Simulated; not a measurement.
Molecular dynamics on a 2×2×1 supercell (16 atoms) of ZnCdS2 (ordering on zincblende), relaxed with r2SCAN. Forces come from PBEsol: Langevin thermostat and barostat (NPT), 450 K, steps of 1 fs. Classical nuclei, no spin polarisation; a few dozen steps show the first response, not equilibrium. The structure comes from a prototype and may be hypothetical.

```yaml
crystal:
  lattice:
    - [7.9146725354, 0.0, 0.0]
    - [0.0, 7.9146725354, 0.0]
    - [0.0, 0.0, 5.7001262006]
  atoms:
    - { symbol: Zn, position: [0.0, 0.0, 0.0] }
    - { symbol: S, position: [0.0, 0.25, 0.2240310293] }
    - { symbol: Cd, position: [0.25, 0.25, 0.5] }
    - { symbol: S, position: [0.25, 0.0, 0.7759689707] }
    - { symbol: Zn, position: [0.0, 0.5, 0.0] }
    - { symbol: S, position: [0.0, 0.75, 0.2240310293] }
    - { symbol: Cd, position: [0.25, 0.75, 0.5] }
    - { symbol: S, position: [0.25, 0.5, 0.7759689707] }
    - { symbol: Zn, position: [0.5, 0.0, 0.0] }
    - { symbol: S, position: [0.5, 0.25, 0.2240310293] }
    - { symbol: Cd, position: [0.75, 0.25, 0.5] }
    - { symbol: S, position: [0.75, 0.0, 0.7759689707] }
    - { symbol: Zn, position: [0.5, 0.5, 0.0] }
    - { symbol: S, position: [0.5, 0.75, 0.2240310293] }
    - { symbol: Cd, position: [0.75, 0.75, 0.5] }
    - { symbol: S, position: [0.75, 0.5, 0.7759689707] }
kpoints:
  mp_grid: { grid: [2, 2, 2] }
hamiltonian:
  xc: pbesol
scf:
  occupations: { method: fermi_dirac, width: 0.039 }
md:
  ensemble: npt_langevin
  temperature: 450
  timestep: 1.0
  n_steps: 40
  initial_velocities: maxwell_boltzmann
  seed: 2626
```

Command: `dft run input.yaml --threads 4 --pin off --max-ram 3686MiB --backend cpu --events-out ev --progress --plain --runs-dir out`. Wall time 3.1 min on 4 threads of Arm Neoverse V1, on a shared host, load about 0.9 per core; peak host memory 1.4 GiB.

```tsv
step	t (fs)	T (K)	free energy F from step 0 (meV/atom)	kinetic energy (meV/atom)	pressure (GPa)	volume (Å³/atom)	largest force (eV/Å)
0	0	422	0.0	54.5	-1.23	22.32	0.04
1	1	429	0.1	55.4	-1.22	22.32	0.09
2	2	442	0.3	57.1	-1.19	22.31	0.14
3	3	436	0.6	56.4	-1.16	22.30	0.20
4	4	455	1.0	58.8	-1.09	22.28	0.26
5	5	453	1.5	58.6	-1.00	22.26	0.32
6	6	437	2.1	56.4	-0.92	22.23	0.38
7	7	467	2.9	60.3	-0.80	22.20	0.44
8	8	480	3.9	62.1	-0.69	22.17	0.51
9	9	469	5.1	60.6	-0.58	22.14	0.60
10	10	461	6.4	59.6	-0.44	22.10	0.68
11	11	451	8.0	58.4	-0.31	22.06	0.77
12	12	425	9.7	54.9	-0.19	22.03	0.86
13	13	380	11.5	49.1	-0.07	21.99	0.94
14	14	364	13.4	47.1	0.10	21.95	1.03
15	15	364	15.4	47.0	0.28	21.90	1.11
16	16	337	17.4	43.6	0.45	21.85	1.18
17	17	326	19.6	42.2	0.62	21.81	1.25
18	18	300	21.7	38.8	0.76	21.77	1.31
19	19	299	23.8	38.6	0.90	21.74	1.37
20	20	310	26.0	40.1	1.05	21.71	1.41
21	21	289	28.1	37.3	1.19	21.68	1.45
22	22	278	30.1	35.9	1.33	21.64	1.47
23	23	278	32.0	36.0	1.45	21.62	1.50
24	24	242	33.7	31.2	1.54	21.59	1.52
25	25	235	35.2	30.3	1.63	21.57	1.53
26	26	222	36.7	28.7	1.70	21.56	1.54
27	27	227	38.0	29.4	1.76	21.55	1.55
28	28	235	39.2	30.4	1.79	21.55	1.55
29	29	224	40.2	28.9	1.79	21.55	1.54
30	30	227	41.0	29.3	1.78	21.55	1.54
31	31	228	41.7	29.4	1.75	21.57	1.53
32	32	225	42.2	29.1	1.69	21.59	1.53
33	33	228	42.6	29.5	1.63	21.61	1.55
34	34	233	42.8	30.1	1.55	21.63	1.56
35	35	207	42.9	26.8	1.45	21.66	1.56
36	36	210	43.0	27.1	1.36	21.68	1.56
37	37	223	43.0	28.8	1.27	21.71	1.55
38	38	215	43.1	27.8	1.18	21.73	1.53
39	39	216	43.1	27.9	1.10	21.76	1.52
40	40	210	42.9	27.2	1.02	21.78	1.49
```

The temperature starts at 422 K, is lowest at step 35 (207 K, 35 fs) and ends at 210 K. The thermostat hasn't had time to restore it. The atoms start on their lattice sites with kinetic energy alone, so much of it first passes into potential energy.

Positions (Å) and forces (eV/Å) at step 40:
```
cell (Å): 7.850 0.000 0.000; 0.000 7.850 0.000; 0.000 0.000 5.654
Zn   0.051   0.190  -0.191    -0.895  -0.566   1.055
S    0.076   2.047   1.237    -0.339  -0.494  -0.014
Cd   1.960   1.891   2.813     0.021   0.754   0.371
S    1.958   0.041   4.402     0.386  -0.629  -0.470
Zn  -0.069   3.938  -0.007    -0.044   0.604  -0.019
S   -0.096   5.896   1.288     0.581   0.478  -0.193
Cd   1.998   5.880   2.852    -0.664  -0.297  -0.050
S    1.918   3.914   4.466     0.300  -0.054  -0.553
Zn   3.842   0.042   0.038     0.309  -0.536   0.232
S    3.876   1.848   1.348     0.932   0.958  -0.134
Cd   6.059   1.933   2.823    -0.659  -0.209  -0.571
S    5.821   0.111   4.460     0.188  -0.769  -0.333
Zn   3.984   3.987  -0.031    -0.399  -0.896  -0.006
S    3.913   5.782   1.308    -0.051   0.888  -0.232
Cd   5.843   5.884   2.860     0.217   0.589   0.094
S    5.853   3.887   4.272     0.117   0.178   0.821
```
